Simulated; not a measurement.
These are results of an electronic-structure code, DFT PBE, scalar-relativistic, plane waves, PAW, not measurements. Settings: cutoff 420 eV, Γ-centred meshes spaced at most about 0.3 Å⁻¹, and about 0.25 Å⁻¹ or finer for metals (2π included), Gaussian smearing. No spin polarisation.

Energies over the elements count from the elements' standard structures at the same level (N₂ as a molecule), with no fitted energy shifts.

Temperature and zero-point effects are left out. Larger cells and other orderings weren't all tried, so the list isn't exhaustive.

A search for Li2SiN3 gave 8 distinct relaxed structures. Coordination counts N atoms around Li and Si (those within 1.25 times the shortest such distance or 1.15 times the sum of covalent radii, 1.27 where that leaves under three; a plus sign parts nearer from farther groups). Cells relaxed within their symmetry can be saddle points.

Question: Which structure of Li2SiN3 came out lowest?

Answer: The one with space group Cc (No. 9), reached from: a cell proposed by chemical analogy. It has a = 5.817 Å, b = 8.720 Å, c = 5.517 Å, β = 115.8°, 10.5 Å³/atom, no gap on the mesh. Around Li on its first site lie 4 N at 2.14–2.27 Å and 1 Si at 2.53 Å; Li on its second site has 4 N at 2.03–2.21 Å; Si is surrounded by 2 N at 1.68–1.69 Å, 2 N at 1.80 Å, 1 N at 2.45 Å and 1 Li at 2.53 Å; N on its first site is surrounded by 1 N at 1.39 Å, 1 Si at 1.80 Å and 2 Li at 2.14–2.22 Å; 2 more sites not described. Its energy over the elements is −0.41 eV/atom. It lies below the elements, which doesn't yet make it stable against other compounds or structures. An observed structure of this formula, if there is one, may be missing.

```
Li Si N
1.0
     2.90834   -4.36023    0.00000
     2.90834    4.36023    0.00000
    -2.39775    0.00000    4.96829
Li Si N
4 2 6
Cartesian
  1.7241 -2.6795 2.5544
  2.9230 2.6795 0.0702
  0.4740 -0.1671 4.6302
  1.6729 0.1671 2.1460
  0.4738 -3.5135 4.9275
  1.6727 3.5135 2.4434
  2.4693 1.9794 2.9543
  3.6682 -1.9794 0.4702
  -1.4032 0.0149 3.8868
  -0.2043 -0.0149 1.4026
  1.8952 1.2999 4.0252
  3.0941 -1.2999 1.5410
```

Question: How much higher is the P-6m2 structure with 11.3 Å³/atom and coordination Li 6, Si 3 (reached from: La2Al3Ge type (P-6m2))?

Answer: 1.06 eV/atom. It has no gap on its mesh.

Question: How much higher is the P6/mmm structure with 7.7 Å³/atom and coordination Li 2+3, Si 2+6 (reached from: random cell)?

Answer: 0.91 eV/atom. It has no gap on its mesh.

Some types were kept out of the candidates beforehand, so the set may lack a known form.
